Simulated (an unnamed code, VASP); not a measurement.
# Ni in VASP and in the unnamed code

INCAR

```
SYSTEM = Ni
PREC     = Accurate       ! precision mode
ENCUT    = 600            ! plane-wave cutoff, eV
EDIFF    = 1E-7           ! SCF threshold, eV
ISMEAR   = 0              ! smearing method
SIGMA    = 0.1            ! smearing width, eV
LREAL    = .False.        ! projectors in reciprocal space
LASPH    = .True.         ! aspherical terms in the spheres
NELM     = 100            ! most SCF steps
ALGO     = Normal         ! electronic algorithm
ISIF     = 3              ! what is computed and relaxed
LWAVE    = .False.        ! write WAVECAR
LCHARG   = .False.        ! write CHGCAR
GGA      = PS             ! functional
IBRION   = 2              ! ionic algorithm
NSW      = 100            ! ionic steps
EDIFFG   = -0.01          ! ionic threshold
```

Contents of KPOINTS:

```
regular mesh
0
Gamma
  28 28 28
  0 0 0
```

POSCAR

```
Ni
1.0
   -1.3742438983      1.3742438983      1.3742438983
    1.3742438983     -1.3742438983      1.3742438983
    1.3742438983      1.3742438983     -1.3742438983
Ni
1
Direct
    0.0000000000      0.0000000000      0.0000000000
```

Input for the unnamed code:

```yaml
crystal:
  lattice:
    - [-1.3742438983, 1.3742438983, 1.3742438983]
    - [1.3742438983, -1.3742438983, 1.3742438983]
    - [1.3742438983, 1.3742438983, -1.3742438983]
  atoms:
    - { symbol: Ni, position: [0.0, 0.0, 0.0] }
basis:
  ecutwfc: 420
kpoints:
  mp_grid: { grid: [28, 28, 28] }
hamiltonian:
  xc: pbesol
scf:
  occupations: { method: gaussian, width: 0.1 }
output:
  forces: true
  stress: true
  eigenvalues: true
relax:
  adjacent_minimum: "off"
  f_tol: 0.01
  max_steps: 80
  cell: { stress_tol: 0.05 }
```

Alike in both runs: task relaxation of cell and atoms; functional PBEsol; k mesh 28 × 28 × 28; occupations gaussian, width 0.1 eV; no spin polarisation.

|  | VASP | unnamed code |
| --- | --- | --- |
| version | VASP 6.6.1 | unnamed code |
| potentials or method | VASP PAW PBE potentials, release 64 (Ni) | scalar-relativistic, plane waves, PAW |
| plane-wave cutoff (eV) | 600 | 420 |
| valence electrons in the cell | 10 | 18 |

```tsv
	VASP	unnamed code	unnamed code less VASP
gap on the k mesh at the Fermi level, each at its own relaxed structure (eV)	none	none	-
relaxed volume (Å³/atom)	10.38	10.38	0.000
relaxed cell length with the largest relative difference (Å)	2.380	2.380	0.0000
```

A gap of «none» marks a metal or a gap that the smearing closes. The two sets of potentials don't hold the same shells in valence.

Caveats: the relaxation stopped at its first step, so nothing moved; the PAW data sets were made with another functional, which shifts forces and pressure a little (VASP); the run has no spin polarisation. Spin polarisation is off, so any magnetic state and its effect on volume and gap are missing.
